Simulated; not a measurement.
## Structures of Y3Sc: which is lowest?

Plane-wave DFT with scalar-relativistic PAW potentials, cutoff 420 eV, Γ-centred meshes chosen by cell and gap, Gaussian smearing with energies taken to zero width. Every cell was relaxed (cell and atoms) in a run of its own, within the symmetry of its start. Functional: PBE.

Relaxed structures (starts from databases or built by putting these elements on another compound's sites):
A. Pmmn, 8 atoms in the computed cell, a = 5.547 Å, b = 7.152 Å, c = 6.186 Å; sites (symmetry × multiplicity) Y m.. × 4 + mm2 × 2, Sc mm2 × 2; start: built
B. Pm-3n, 8 atoms in the computed cell, a = 6.345 Å; sites (symmetry × multiplicity) Y -4m.2 × 6, Sc m-3. × 2; start: built
C. Pm-3m, 4 atoms in the computed cell, a = 4.953 Å; sites (symmetry × multiplicity) Y 4/mm.m × 3, Sc m-3m × 1; start: built

Q: Rank them by energy. Could pressure change the order?

A:
| structure | group | E − E(lowest) (meV/atom) | V (Å³/atom) | gap on mesh (eV) |
| --- | --- | --- | --- | --- |
| A | Pmmn | 0.0 | 30.68 | 0.00 |
| C | Pm-3m | 32 | 30.38 | 0.00 |
| B | Pm-3n | 256 | 31.93 | 0.00 |

A is lowest, 32 meV/atom under C. The two lowest differ in volume by under 3 %, too little for a first-order estimate of what pressure does to that pair (other pairs aren't weighed here); with rigid cells even 3 % in favour of the higher one would need about 6 GPa. Other structures may lie lower than all of these, and vibrations aren't counted.

Run times: 3 timed runs behind this (PBE cell relaxation; inputs of 4 to 8 atoms) took 29 s to 3.1 min of wall time each, on one thread of Arm Neoverse V2. Launch command: `dft run input.yaml --threads 1 --pin off --max-ram 2560MiB --backend cpu --events-out ev --progress --plain --runs-dir out`. The hosts were shared, and the program was a development build.
